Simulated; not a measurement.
LuSb (NiAs-type structure)

Level of theory: DFT, PBE, scalar-relativistic, no spin polarisation; plane waves to 420 eV with PAW datasets, Γ-centred 8×8×6 mesh, 0.05 eV Gaussian smearing; PAW files: the program's generated set soft_2.

```
Lu Sb
1.0
     4.29963    0.00000    0.00000
    -2.14981    3.72359    0.00000
     0.00000    0.00000    7.24549
Lu Sb
2 2
Direct
  0.00000 0.00000 0.00000
  0.00000 0.00000 0.50000
  0.33333 0.66667 0.25000
  0.66667 0.33333 0.75000
```

This is a trial structure: such lanthanide and actinide compounds mostly take the rock-salt structure.

Cell and atoms are those of this level's equilibrium.

Path: Γ–M–K–Γ–A–L–H–A | L–M | H–K, with Γ = (0.000, 0.000, 0.000), M = (0.500, 0.000, 0.000), K = (0.333, 0.333, 0.000), A = (0.000, 0.000, 0.500), L = (0.500, 0.000, 0.500), H = (0.333, 0.333, 0.500) in reciprocal vectors of the calculation's cell.

Task: Is it a metal or an insulator, and if it has a gap, where are the band edges on this path?

Result: A metal: bands cross the Fermi level.

Bands as a text map, energy in eV from the Fermi level (dashes), each leg drawn with the same width:
```
  3.71 |******          *  *******         ***  ** * **   ***       **     
  3.43 |*    ****         *  ***          *  ***    * *     *******   *    
  3.14 |    * ******   ***      *                           *******    **  
  2.86 |   * **   **** * *       *     *********       *  **  **         * 
  2.57 |   ***     ********       *   * *       *****       **     ***   **
  2.29 |  ***           ****    ****  **             *  *           *** *  
  2.00 | *** *        **   **  *   ***                ****            *****
  1.71 |***   **********    *** *** * *          **    * *     *******  ***
  1.43 |*           *        ***   *           **  ****      **            
  1.14 |           *    *        **    *     **            **              
  0.86 |*         *      *   ** *       *****             **               
  0.57 |**       *        *  ***                            *              
  0.29 | ***               **   *                            *             
  0.00 |*-*-**--*------------**--*----------------------------**-----------
 -0.29 | ***  **           **  *  *                             ***        
 -0.57 |    **                     *                                       
 -0.86 |  **  **          *     *   ***                ***    *****        
 -1.14 |    *   *        * *     ***  ******          *** ****             
 -1.43 |   * *   *   *****     ***     **   **       **    ***            *
 -1.71 |*************   * *****   *      *************    ************* ** 
 -2.00 |  *    ********* * *                  *     *         *****    ****
 -2.29 |   ***    **   ** *        *           *                **    *    
 -2.57 |      ****  *    *                      *  *             **  *     
 -2.86 |    * *   *******           ***          *     ***      *   *   ***
 -3.14 |     *           *         *   *          *   *        *   *****   
 -3.43 |                 *              *       ** ***        *     *      
 -3.71 |    **          *         *      *    **            **       **    
 -4.00 |               *  *      *        ****            **           *** 
        Γ      M      K      Γ      A      L      H      AL       MH      K
```

Formal charges Lu³⁺, Sb³⁻ balance and leave closed shells on every ion, yet the run finds no gap: the anions' valence bands overlap the cations' empty bands by 1.1 eV on the mesh. A better functional would shrink the overlap, but with one this large it would likely leave a semimetal or metal.

For elements this heavy, spin–orbit coupling would shift levels and gaps; it isn't included here.

Run time: the PBE single point behind this (4 atoms in its input) took 50 s on 2 threads of Arm Neoverse V2, with a peak memory of 0.75 GiB. Command: `dft run input.yaml --threads 2 --pin off --max-ram 2662MiB --backend cpu --events-out ev --progress --plain --runs-dir out`. The host was shared, and the program was a development build.
